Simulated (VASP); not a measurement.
# NiTe2: single point with PBEsol

The system is NiTe2.

```
Ni Te
1.0
     0.00000    3.27272    3.27272
     3.27272    0.00000    3.27272
     3.27272    3.27272    0.00000
Ni Te
1 2
Direct
  0.00000 0.00000 0.00000
  0.25000 0.25000 0.25000
  0.75000 0.75000 0.75000
```

The cell was built by a generator and needn't be a form met in nature.

* Program: VASP 6.6.1
* Task: single point
* Functional: PBEsol
* Potentials or basis: VASP PAW PBE potentials, release 64 (Ni, Te)
* Cutoff: 520 eV
* k mesh: 6 × 6 × 6
* Occupations: fermi-dirac, width 0.02 eV
* Spin: no spin polarisation
* Dipole correction: no
* Further INCAR settings: ALGO = Fast; EDIFF = 1e-06; NBANDS = 18

```json
{
 "Pressure": "-2.9 GPa",
 "Band gap on the k mesh": "none (metal or under the smearing width)"
}
```

Levels at points of the mesh, in eV from the Fermi level:
```tsv
k point	band 9	band 10	band 11	band 12	band 13	band 14
(0.00, 0.00, 0.00)	-0.32	-0.32	-0.22	-0.22	-0.22	2.51
(0.50, 0.00, 0.00)	-1.74	-1.74	-1.16	-0.12	-0.12	4.90
(0.50, 0.50, 0.00)	-1.65	-1.28	0.87	2.15	2.15	2.63
```

Wall time 34 s on 1 thread of Intel(R) Xeon(R) Platinum 8259CL CPU @ 2.50GHz (Skylake/Cascade Lake), with other jobs on the host, peak memory 0.2 GiB.

Caveat: the PAW data sets were made with another functional, which shifts forces and pressure a little. Spin polarisation is off, so any magnetic state and its effect on volume and gap are missing.
